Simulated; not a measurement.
Input

```yaml
crystal:
  lattice:
    - [0.0, 2.3782090804, 2.3782090804]
    - [2.3782090804, 0.0, 2.3782090804]
    - [2.3782090804, 2.3782090804, 0.0]
  atoms:
    - { symbol: Zr, position: [0.0, 0.0, 0.0] }
hamiltonian:
  xc: blyp
  pseudopotentials:
    kind: paw
    paw:
      Zr: "pseudopotentials/Zr.paw"
basis:
  ecutwfc: 420
  fft_grid_basis: typed
kpoints:
  mp_grid: { grid: [13, 13, 13], shift: [0, 0, 0] }
magnetization:
  spin_polarized: false
scf:
  occupations: { method: fermi_dirac, width: 0.1 }
  lower_state_search: "off"
output:
  stress: true
  write_density: true
  write_potential: true
  elf: true
  volumetric_format: npy
```

Output

```
Engine: dft, x86_64-unknown-linux-gnu
Pseudopotentials: kind: paw
Pseudopotential: Zr, paw, valence charge 12, recommended cutoff 420 eV (normal) 
Functional definition: BLYP
  parameter beta = 0.0042
  parameter a = 0.04918
  parameter b = 0.132
  parameter c = 0.2533
  parameter d = 0.349
  exchange = b88_x(beta = beta)
  correlation = lyp_c(a = a, b = b, c = c, d = d)
Crystal: 1 atoms, lattice volume = 26.902 Å³
Basis set: ecut = 420 eV, 531 PW (Γ), exchange–correlation on 48×48×48 points (8 copies of the dense FFT grid, shifted against one another)
Bands: 10, of which v1, the nominal top of the filled ones, is band 6 counted from 1 (5 counted from 0)
Symmetry: 48 space group operations
Space group: Fm-3m (ITA 225), of the structure as read, at distance tolerance 3.0e-5 Å
k-points: 84 of 2197
Non-local potential: Zr, projectors of the file, l = 0: 3, l = 1: 2, l = 2: 2, l = 3: 2
PAW form: soft (Blöchl's): semilocal exchange-correlation on the pseudo side does not see the compensation charge
PAW frozen core: Zr, regenerated for the run's functional, and the local potential with it (the file was generated under x = pbe(κ = 0.804, μ = 0.2195149727645171), c = pbe(β = 0.06672455060314922))
PAW one-centre angular grid: Zr, 590 points (default); XC on 64 Gauss nodes
Initial density: superposition of atomic densities (neutral atoms: chi_scale 0, normalization atom), corrected by the library's trained network
Initial wavefunctions: pseudopotential atomic-orbital guess
Functional: x = b88, c = lyp
SCF iter   1: F=—  HF=-4196.410878 eV  |F-HF|=—  |Δ(HF+E_count)|=         —  Δρ=6.97e-3  dr2=1.97e-2  ethr=1.77e-3  ⟨swp⟩=5.2  Hψ=4710  notcnv=0
SCF iter   2: F=—  HF=-4196.406645 eV  |F-HF|=—  |Δ(HF+E_count)|=   4.23e-3  Δρ=3.93e-3  dr2=6.16e-3  ethr=1.64e-4  ⟨swp⟩=1.0  Hψ=1512  notcnv=0
SCF iter   3: F=—  HF=-4196.405694 eV  |F-HF|=—  |Δ(HF+E_count)|=   9.50e-4  Δρ=5.83e-4  dr2=6.51e-5  ethr=5.14e-5  ⟨swp⟩=2.8  Hψ=1441  notcnv=0
SCF iter   4: F=—  HF=-4196.405723 eV  |F-HF|=—  |Δ(HF+E_count)|=   2.86e-5  Δρ=1.12e-4  dr2=1.37e-6  ethr=5.42e-7  ⟨swp⟩=2.3  Hψ=1137  notcnv=0
iter 5 did not close the SCF: its close was put off for the readings that it lacked (scf_convergence_deferred on its scf_iter line)
SCF iter   5: F=-4196.405723 eV  HF=-4196.405723 eV  |F-HF|=1.25e-8  |Δ(HF+E_count)|=   3.91e-7  Δρ=9.65e-6  dr2=1.04e-8  ethr=1.14e-8  ⟨swp⟩=2.7  Hψ=1192  notcnv=0
SCF iter   6: F=-4196.405723 eV  HF=-4196.405723 eV  |F-HF|=1.97e-10  |Δ(HF+E_count)|=   1.63e-8  Δρ=1.15e-6  dr2=1.53e-10  ethr=8.65e-11  ⟨swp⟩=5.0  Hψ=4044  notcnv=0
SCF 1 converged in 6 iterations: F = -4196.405723 eV  dr2 = 1.53e-10
SCF converged after 6 iterations
Free energy (F): -4196.405723 eV
Harris-Foulkes:  -4196.405723 eV  (|F-HF|=1.97e-10)
Internal energy: -4196.343573 eV  (E = F + TS)
E sigma→0 (E₀):  -4196.374648 eV
Entropy (-TS):   -0.062149 eV (-62.149 meV/atom)
Fermi energy:    12.182726 eV
--- Per-component energies (eV) ---
  E_band       = -119.516801
  E_kinetic    = 329.794560
  E_local      = -696.646619  (includes V_loc(G=0)·N_el)
  E_nonlocal   = 80.688298
  E_hartree    = 216.092850
  E_xc         = -157.407034
  E_vxc        = -185.290972  (∫ρ·V_xc dr)
  E_paw        = -2969.566808  (= ΣΔE_a)
  E_vpaw       = -80.247546  (= ΣTr[D̂ρ^β])
  E_aug_tail   = 0.000027  (compensation charges beyond the density's cutoff)
  E_ewald      = -999.379745
  E_core_change = 0.080898  (= ΣΔE_core)
  E_smearing   = -0.062149  (= −TS)
  E_closure    = 0.000000  (closes the sum)
  Σ components = -4196.405723   (vs F -4196.405723, Δ=0.00e0)
--- Stress (GPa, compression-positive) ---
       -7.780797       0.000000       0.000000
       -0.000000      -7.780797       0.000000
        0.000000       0.000000      -7.780797
  P = ⅓ Tr σ = -7.7808 GPa (-77.808 kbar)
--- Band table (eV; the first three rows and the last of 84) ---
  k-point 0: bands = ["-36.8869", "-14.5643", "-14.5643", "-14.5643", "7.0368", "13.0246", "13.0246", "13.0246", "14.9775", "14.9775"]
  k-point 1: bands = ["-36.8827", "-14.5996", "-14.5689", "-14.5689", "7.1994", "12.8893", "13.0981", "13.0981", "14.9151", "14.9151"]
  k-point 2: bands = ["-36.8708", "-14.6964", "-14.5816", "-14.5816", "7.6598", "12.5711", "13.2591", "13.2591", "14.8204", "14.8204"]
  k-point 83: bands = ["-36.7879", "-14.9755", "-14.9261", "-14.7764", "10.8475", "11.6350", "11.9636", "14.3129", "16.6693", "19.2525"]
```

The BLYP equation of state behind this took 1.3 s (wall time) on 2 threads (processor not recorded). The program was a development build.
